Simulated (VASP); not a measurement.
## YN in VASP 6.6.1, single-point calculation

INCAR

```
LCHARG = .FALSE.
LWAVE = .FALSE.
GGA = CA
ISPIN = 2
NSW = 0
ENCUT = 520
EDIFF = 1E-7
LASPH = .TRUE.
LREAL = .FALSE.
IBRION = -1
NBANDS = 15
MAGMOM = 2 2
PREC = Accurate
ISIF = 2
ISMEAR = 0
SIGMA = 0.01
NELM = 98
```

KPOINTS

```
KPOINTS created by Atomic Simulation Environment
0
Gamma
10 10 10
0 0 0
```

POSCAR

```
Y  N
 1.0000000000000000
     0.0000000000000000    2.4480481424659373    2.4480481424659373
     2.4480481424659373    0.0000000000000000    2.4480481424659373
     2.4480481424659373    2.4480481424659373   -0.0000000000000000
 Y   N
   1   1
Cartesian
 -0.0000000000000000 -0.0000000000000000 -0.0000000000000000
  2.4480481424659368  2.4480481424659368  2.4480481424659368
```

The recommended LDA PAW datasets give the neutral cell 16 valence electrons.

Command

```
mpirun -np 1 vasp_std
```

Problem. Predict the outcome of this run.

Solution. It converged. Results: pressure -7.6 GPa; magnetic moment of the cell 0.00 μB.

OSZICAR

```
N       E                     dE             d eps       ncg     rms          rms(c)
DAV:   1     0.526412272800E+02    0.52641E+02   -0.88683E+03  2844   0.107E+03
DAV:   2    -0.186662584102E+02   -0.71307E+02   -0.65022E+02  3844   0.223E+02
DAV:   3    -0.214035326117E+02   -0.27373E+01   -0.27213E+01  3470   0.363E+01
DAV:   4    -0.214464368903E+02   -0.42904E-01   -0.42884E-01  3439   0.465E+00
DAV:   5    -0.214471537074E+02   -0.71682E-03   -0.71681E-03  3374   0.505E-01    0.341E+01
DAV:   6    -0.200227253165E+02    0.14244E+01   -0.84733E+00  2953   0.233E+01    0.343E+01
DAV:   7    -0.199127659921E+02    0.10996E+00   -0.49881E-01  3543   0.553E+00    0.235E+01
DAV:   8    -0.198965896078E+02    0.16176E-01   -0.24185E-01  4040   0.410E+00    0.646E+00
DAV:   9    -0.198580944639E+02    0.38495E-01   -0.26040E-02  3656   0.163E+00    0.860E-01
DAV:  10    -0.198549570043E+02    0.31375E-02   -0.34070E-03  3332   0.453E-01    0.333E-01
DAV:  11    -0.198550793812E+02   -0.12238E-03   -0.55384E-04  3477   0.188E-01    0.115E-01
DAV:  12    -0.198550078882E+02    0.71493E-04   -0.79283E-05  4362   0.759E-02    0.718E-02
DAV:  13    -0.198549957887E+02    0.12099E-04   -0.14825E-05  3156   0.322E-02    0.355E-02
DAV:  14    -0.198549953116E+02    0.47710E-06   -0.13650E-06  3381   0.102E-02    0.138E-02
DAV:  15    -0.198549951209E+02    0.19073E-06   -0.44446E-07  3632   0.525E-03    0.461E-03
DAV:  16    -0.198549951147E+02    0.61282E-08   -0.20095E-08  1628   0.112E-03
   1 F= -.19854995E+02 E0= -.19854995E+02  d E =-.930823E-14  mag=     0.0000
```

Standard output (part)

```
POSCAR found type information on POSCAR Y N
 POSCAR found :  2 types and       2 ions
 LDA part: xc-table for (Slater(with rela. corr.)+CA(PZ))
 , standard interpolation
 POSCAR, INCAR and KPOINTS ok, starting setup
 WAVECAR not read
 entering main loop
```

On sound settings LDA gives a gap of 0.10 eV on its mesh and a pressure of -7.6 GPa for the intended cell.

Run time: the VASP run behind this (2 atoms in its input) took 39 s of wall time on one MPI rank of Intel Xeon Platinum 8488C. The host was shared, so the time is rough.
